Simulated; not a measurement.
Competing defect configurations in 4H-SiC, charge 0

Calculated with an electronic-structure code (density functional theory, PAW, plane waves); no spin–orbit coupling unless a column names it. Supercell Si127C128V, charge 0, a = 12.312 Å, b = 10.663 Å, c = 20.152 Å, α = 90.00°, β = 90.00°, γ = 90.00°, the single k point (¼, ¼, ¼) without its symmetry partners. All starts hold the same atoms, so total energies compare directly. Each was relaxed with PBEsol in a fixed cell.

Starts (places in fractions of the cell):
- start 1: V started on a Si site at (0.500, 0.500, 0.500) (k site)
- start 2: V started on a Si site at (0.375, 0.417, 0.625) (h site)

**Question.** Which start is likely to end lowest, and by about how much?

**Answer.** PBEsol: start 1, by 0.01 eV over the next.

```tsv
start	PBEsol energy above the lowest (eV)	moment (μB; PBEsol)	nearest atoms at the end (Å)
start 1	0.00	1.0	C 1.95, C 1.96, C 1.96, C 1.98
start 2	0.01	1.0	C 1.95, C 1.95, C 1.95, C 1.95
```

The two lowest structures lie within 0.01 eV by PBEsol, inside the errors of such a cell. In start 1, start 2 a level is partly filled, and a lower state may exist.

Nearest atoms count from the first placed atom, else from the first vacant site. Each end is a point of small forces, not tested as a minimum, and a lower structure may exist that no start reached.

Timing: of two timed runs behind this (PBEsol relaxation; inputs of 256 atoms), the shorter took 50 s of wall time and the longer 58 s, on one NVIDIA GB300 GPU, with 8 threads of Arm Neoverse V2. Launch command: `dft run in.yaml --threads 8 --pin off --max-ram 118750MiB --runs-dir r --events-out ev --progress --plain --backend cuda --devices 0,`. The hosts were shared with other jobs. The program was a development build.
